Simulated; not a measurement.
All numbers below come from DFT PBE, scalar-relativistic, plane waves, PAW. Settings: cutoff 420 eV, Γ-centred meshes spaced at most about 0.3 Å⁻¹ (2π included), Gaussian smearing. No spin polarisation.

These are static total energies at zero pressure.

Two relaxed structures of SnPb₂O₃:

A.

```
Sn Pb O
1.0
     3.46709    0.00000    0.00000
     0.00000    3.46709    0.00000
     0.00000    0.00000    9.77024
Sn Pb O
1 2 3
Direct
  0.00000 0.00000 0.00000
  0.00000 0.50000 0.64582
  0.50000 0.00000 0.35418
  0.00000 0.50000 0.41279
  0.50000 0.00000 0.58722
  0.50000 0.50000 0.00000
```

B.

```
Sn Pb O
1.0
     3.98710    0.00000    0.00000
     0.00000    3.98710    0.00000
     0.00000    0.00000   16.40800
Sn Pb O
2 4 6
Direct
  0.00000 0.50000 0.74131
  0.50000 0.00000 0.25869
  0.00000 0.50000 0.07409
  0.00000 0.50000 0.40125
  0.50000 0.00000 0.92591
  0.50000 0.00000 0.59875
  0.00000 0.00000 0.67333
  0.00000 0.00000 0.00000
  0.00000 0.00000 0.32667
  0.50000 0.50000 0.67333
  0.50000 0.50000 0.00000
  0.50000 0.50000 0.32667
```

Question: Which would you expect to be lower, and how large is the difference?

Answer: B is lower, by 259 meV/atom. A has space group P-4m2 (No. 115), 19.6 Å³/atom and a gap of 0.16 eV on its mesh; B has space group P4/nmm (No. 129), 21.7 Å³/atom and a gap of 1.13 eV. Counting O atoms around Pb and Sn (those within 1.25 times the shortest such distance or 1.15 times the sum of covalent radii, 1.27 where that leaves under three; a plus sign parts nearer from farther groups; the shortest distance is added where it exceeds 1.18 times the sum of covalent radii), A has Sn 4 from 2.5 Å, Pb 1+4 and B has Sn 4, Pb 4. In A, around Sn lie 4 O at 2.45 Å; around Pb lie 1 O at 2.28 Å and 4 O at 2.52 Å; O on a site of symmetry 2mm has 1 Pb at 2.28 Å and 4 Pb at 2.52 Å; 1 more site not described. In B, Sn has 4 O at 2.28 Å; Pb on its first site is surrounded by 4 O at 2.33 Å; O on a site of symmetry 2mm has 2 Sn at 2.28 Å, 2 Pb at 2.34 Å and 4 O at 2.82 Å; 2 more sites not described. Both come from invented guesses. Shaken at random and relaxed again, B came back. The lowest form computed isn't among them: it has space group P4mm (No. 99), 21.3 Å³/atom and lies 9 meV/atom below the best shown. Checks on B: phonons real on a 2×2×1 q mesh, imaginary between its points (to 34i cm⁻¹, which can come from the interpolation).

No dispersion correction is applied, so the spacing and binding between layers, chains or molecules are poorly described (P-4m2, P4/nmm), and this can change margins and order among such cells. Spin–orbit coupling, which can matter for Pb, is left out. Kohn–Sham gaps at this level usually fall short of measured ones. The missing spin–orbit coupling can work the other way here. Cells without such a test can be saddle points. Some candidate types were left out of the draw beforehand, so a known form may be missing.
